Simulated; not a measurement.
This guess for Zr₂F₃ is about to be relaxed.

```xyz
5
Lattice="3.4829 0.0000 0.0000 -1.7415 3.0163 0.0000 0.0000 0.0000 5.3516" Properties=species:S:1:pos:R:3 pbc="T T T"
Zr    1.7415    1.0054    4.0541
Zr    0.0000    2.0109    1.2975
F     0.0000    0.0000    0.0000
F     1.7415    1.0054    1.8671
F     0.0000    2.0109    3.4844
```

Theory: DFT PBE, scalar-relativistic, plane waves, PAW. Cutoff 420 eV, Gaussian smearing, Γ-centred meshes. Cell and atoms relax first on a coarse mesh and then on a finer one. In between, the cell is made exact in the group found at 0.06 Å. In metals the finer mesh still leaves noise of several meV/atom or more. The steps can't lower the symmetry of their start. No spin polarisation in the relaxation; trial moments died out in a coarse test.

A guess keeps its type if space group and coordination stay and the shape of the cell changes little (axis ratios within about 15 %, angles within 6°); the volume may change.

Q: Does this structure survive the relaxation?

A: It doesn't keep its type. The symmetry stays P-3m1 (No. 164). The volume per atom grows by 37.0 %, from 11.2 to 15.4 Å³. The shortest distance goes from 2.09 Å (Zr–F) to 2.27 Å (Zr–F). The ratio c/a of the conventional cell changes by a factor of 2.13. Counting neighbours within 15 % of an atom's shortest distance, the start has F 4/12, Zr 7 and the end F 3/6, Zr 6. In detail, at the end around Zr lie 3 F at 2.27 Å, 3 F at 2.58 Å and 6 Zr at 3.00 Å; around F on a site of symmetry -3m lie 6 Zr at 2.58 Å and 6 F at 3.00 Å; F on a site of symmetry 3m has 3 Zr at 2.27 Å.

```
Zr F
1.0
     3.00452    0.00000    0.00000
    -1.50226    2.60199    0.00000
     0.00000    0.00000    9.85054
Zr F
2 3
Direct
  0.66667 0.33333 0.80632
  0.33333 0.66667 0.19368
  0.00000 0.00000 0.00000
  0.66667 0.33333 0.34248
  0.33333 0.66667 0.65752
```

The last run used a 12×12×4 mesh (in the run's order of axes) for its 5-atom cell and Gaussian smearing of 0.10 eV. No dispersion correction is applied, so the spacing and binding between layers, chains or molecules are poorly described. An odd number of electrons in the primitive cell allows no gap without spin; a larger cell or a magnetic state could open one. Symmetry constrained the relaxation, so the result can be a saddle point.

In counts of neighbours, a slash parts the counts of unlike sites.

Wall time of the runs with 5 atoms in the input, where recorded: PBE single point (2 runs), 5.4 to 17 s each; PBE cell relaxation (2 runs), 3.4 to 4.7 min each. They ran on one thread of Intel Xeon at 2.5 GHz (Skylake/Cascade Lake). Launch command: `dft run input.yaml --threads 1 --pin off --max-ram 2560MiB --backend cpu --events-out ev --progress --plain --runs-dir out`. The times give a sense of scale, and aren't a controlled comparison. The hosts were shared, and the program was a development build.
